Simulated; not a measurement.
Structure: HfTi3O8 on the sites of polar orthorhombic HfO2 (relaxed group P2), at its r2SCAN minimum. It is monoclinic, P2 (No. 3); a = 4.644 Å, b = 5.570 Å, c = 4.974 Å, β = 90.9° in the conventional setting, 10.72 Å³ an atom. Hf is surrounded by 6 O at 2.02–2.17 Å; Ti is surrounded by 6 O at 1.87–2.14 Å; Ti is surrounded by 6 O at 1.89–2.04 Å; Ti is surrounded by 6 O at 1.86–2.15 Å; O is surrounded by 2 Ti at 1.89–1.97 Å and 1 Hf at 2.17 Å; O is surrounded by 2 Ti at 1.86–2.14 Å and 1 Hf at 2.06 Å; O is surrounded by 3 Ti at 1.87–2.15 Å; O is surrounded by 2 Ti at 1.92–2.04 Å and 1 Hf at 2.02 Å.

```cif
data_structure
_symmetry_space_group_name_H-M 'P2'
_symmetry_Int_Tables_number 3
_cell_length_a 4.6441
_cell_length_b 5.5700
_cell_length_c 4.9737
_cell_angle_alpha 90.000
_cell_angle_beta 90.884
_cell_angle_gamma 90.000
_cell_volume 128.64
loop_
_atom_site_label
_atom_site_type_symbol
_atom_site_symmetry_multiplicity
_atom_site_Wyckoff_symbol
_atom_site_fract_x
_atom_site_fract_y
_atom_site_fract_z
_atom_site_occupancy
Hf1 Hf 1 a 0.00000 0.92892 0.00000 1
Ti1 Ti 1 b 0.00000 0.56432 0.50000 1
Ti2 Ti 1 c 0.50000 0.42348 0.00000 1
Ti3 Ti 1 d 0.50000 0.07522 0.50000 1
O1 O 2 e 0.77071 0.62778 0.17097 1
O2 O 2 e 0.76529 0.86361 0.65316 1
O3 O 2 e 0.26284 0.36874 0.32323 1
O4 O 2 e 0.28870 0.14390 0.82053 1
```

The questions ask for values computed with an electronic-structure code on this geometry. (Calculated; non-magnetic; the phase may be known or hypothetical.)

Given (6×6×6 mesh): With r2SCAN the valence top lies at Γ and the conduction bottom at k = (0.010, -0.083, 0), 3.15 eV higher; the smallest vertical gap, at Γ, is 3.16 eV. Least and direct gap differ so little that the kind isn't settled.

(1) What does PBE+SOC give for the gap (6×6×6 mesh)?

(2) What does HSE06 give for the gap (4×4×4 mesh)?

(3) How does the gap change from r2SCAN to PBE0 (4×4×4)?

(4) What do these levels agree on?

Results:

(1) PBE+SOC gives an indirect gap of 2.770 eV, from Γ to k = (0.010, -0.083, 0); the least direct gap is 2.775 eV at Γ. Least and direct gap differ so little that the kind isn't settled. The gap differs by -0.38 eV from r2SCAN's.

(2) With HSE06 the valence top lies at Γ and the conduction bottom at k = (0.010, -0.083, 0), 4.375 eV higher; the smallest vertical gap, at Γ, is 4.379 eV. Least and direct gap differ so little that the kind isn't settled. The gap differs by +1.23 eV from r2SCAN's.

(3) The PBE0 gap is indirect, 5.127 eV (Γ to k = (0.010, -0.083, 0)), below the direct gap of 5.131 eV at Γ. Least and direct gap differ so little that the kind isn't settled. The gap differs by +1.98 eV from r2SCAN's.

(4) Direct and least gap lie within 0.04 eV at some levels, so the kind of gap isn't settled.

Only the levels marked +SOC include spin-orbit coupling.

Where an edge lies off the special points, it is a point of the mesh or the k point where a search put PBE's edge or least direct gap, reused for the other functionals, whose own edges may lie a little apart.

Coordinates of k points refer to the reciprocal vectors of the primitive cell of the runs.

The meshes of the hybrids are coarse, so their gaps aren't converged to the digits shown.

PBE's own run along the path (2.77 eV) came before the search for the edges and missed one, so it isn't listed.

Timing: 7 timed runs behind this (inputs of 12 atoms) needed 18 s to 3.2 min of wall time each (median 41 s), on one NVIDIA H100 GPU, with 2 threads of AMD EPYC 7R13 (Zen 3). Of these: PBE band structure, 18 s; r2SCAN single point, 31 s; r2SCAN relaxation, 37 s; PBE0 single point, 2.1 min; HSE06 single point, 2.3 min; PBE relaxation, 3.2 min. The times give a sense of scale, and aren't a controlled comparison. The hosts were shared, so the times are rough. The program was a development build.
